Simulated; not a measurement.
Theory: DFT PBE, scalar-relativistic, plane waves, PAW. All cells share a 420 eV cutoff and Γ-centred k meshes spaced at most about 0.3 Å⁻¹ (about 0.25 or finer for metals, 2π included). Collinear spin in cells that started with moments and kept them past the coarse steps, no spin elsewhere.

These are static total energies at zero pressure. All come from trial cells, and lower structures may exist.

Question: These unrelaxed guesses for CoSi₄Ru₃ are each relaxed within their symmetry. Order them by the energy at which they end, lowest first.
A.

```cif
data_structure
_symmetry_space_group_name_H-M 'P4/mmm'
_symmetry_Int_Tables_number 123
_cell_length_a 3.0308
_cell_length_b 3.0308
_cell_length_c 12.1231
_cell_angle_alpha 90.000
_cell_angle_beta 90.000
_cell_angle_gamma 90.000
_cell_volume 111.36
loop_
_atom_site_label
_atom_site_type_symbol
_atom_site_symmetry_multiplicity
_atom_site_Wyckoff_symbol
_atom_site_fract_x
_atom_site_fract_y
_atom_site_fract_z
_atom_site_occupancy
Co1 Co 1 a 0.00000 0.00000 0.00000 1
Si1 Si 2 h 0.50000 0.50000 0.12500 1
Si2 Si 2 h 0.50000 0.50000 0.37500 1
Ru1 Ru 2 g 0.00000 0.00000 0.25000 1
Ru2 Ru 1 b 0.00000 0.00000 0.50000 1
```

B.

```cif
data_structure
_symmetry_space_group_name_H-M 'Im-3m'
_symmetry_Int_Tables_number 229
_cell_length_a 6.0616
_cell_length_b 6.0616
_cell_length_c 6.0616
_cell_angle_alpha 90.000
_cell_angle_beta 90.000
_cell_angle_gamma 90.000
_cell_volume 222.72
loop_
_atom_site_label
_atom_site_type_symbol
_atom_site_symmetry_multiplicity
_atom_site_Wyckoff_symbol
_atom_site_fract_x
_atom_site_fract_y
_atom_site_fract_z
_atom_site_occupancy
Co1 Co 2 a 0.00000 0.00000 0.00000 1
Si1 Si 8 c 0.25000 0.25000 0.25000 1
Ru1 Ru 6 b 0.00000 0.50000 0.00000 1
```

Answer: A (ends in P4/mmm, 0 meV/atom), B (ends in Im-3m, 42 meV/atom).

The magnetic state reached may not be the lowest. Trial moments died out on the coarse mesh in P4/mmm; another magnetic start might hold. With atoms moved at random, P4/mmm came back. Other cells relaxed within their symmetry can be saddle points. Some types were kept out of the candidates beforehand, so the set may lack a known form.

Wall-clock times with 8 atoms in the input, where recorded: PBE single point, 23 s; PBE cell relaxation (2 runs), 1.9 min each. They ran on one thread of Arm Neoverse V2. Launch command: `dft run input.yaml --threads 1 --pin off --max-ram 2560MiB --backend cpu --events-out ev --progress --plain --runs-dir out`. This isn't a like-for-like benchmark. The hosts were shared, so the times are rough. The program was a development build.
